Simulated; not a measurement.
Theory: DFT PBE, scalar-relativistic, plane waves, PAW. Cutoff 420 eV, Γ-centred meshes of about 0.25 Å⁻¹ or finer for metals and 0.3 Å⁻¹ for insulators (2π included), Gaussian smearing. No spin polarisation.

All energies are static (0 K, no zero-point motion).

Compare these two cells of Nb₂SiO, each relaxed at this level.

A.

```xyz
8
Lattice="-3.3017 3.3017 2.5855 3.3017 -3.3017 2.5855 3.3017 3.3017 -2.5855" Properties=species:S:1:pos:R:3 pbc="T T T"
Nb    4.4844    1.1827    0.0000
Nb    2.1190    1.1827    2.5855
Nb    1.1827    2.1190    0.0000
Nb   -1.1827    2.1190    2.5855
Si    0.0000    0.0000    1.2927
Si    0.0000    0.0000    3.8782
O     3.3017    0.0000    1.2927
O     0.0000    3.3017    1.2927
```

B.

```xyz
4
Lattice="4.2309 0.0000 0.0000 0.0000 4.2309 0.0000 0.0000 0.0000 3.3180" Properties=species:S:1:pos:R:3 pbc="T T T"
Nb    0.0000    2.1154    1.6590
Nb    2.1154    0.0000    1.6590
Si    2.1154    2.1154    0.0000
O     0.0000    0.0000    1.6590
```

Question: Which would you expect to be lower, and how large is the difference?

Answer: B is lower, by 181 meV/atom. A has space group I4/mcm (No. 140), 14.1 Å³/atom and no gap on its mesh; B has space group P4/mmm (No. 123), 14.8 Å³/atom and no gap. The lower one is the more open, so pressure narrows the difference. In A, around Nb lie 2 O at 2.11 Å, 4 Si at 2.75 Å and 2 Nb at 2.90 Å; Si has 2 Si at 2.59 Å, 8 Nb at 2.75 Å and 4 O at 3.30 Å; O is surrounded by 4 Nb at 2.11 Å, 2 O at 2.59 Å, 4 Nb at 3.26 Å and 4 Si at 3.30 Å. In B, Nb is surrounded by 2 O at 2.12 Å, 4 Si at 2.69 Å and 4 Nb at 2.99 Å; around Si lie 8 Nb at 2.69 Å; O is surrounded by 4 Nb at 2.12 Å. Both come from trial cells of a structure search.

With atoms moved at random, B came back. A had no clear such test and can be a saddle point.

Wall times, where recorded: PBE cell relaxation (2 runs, 4 to 8 atoms), 58 s to 1.7 min each on one thread; PBE phonon run, 6.1 min on 3 threads. They ran on Arm Neoverse V1. Launch command of the longest: `dft run input.yaml --threads 3 --pin off --max-ram 7680MiB --backend cpu --events-out ev --progress --plain --runs-dir out`. This isn't a like-for-like benchmark. The hosts were shared, so the times are rough. The program was a development build.
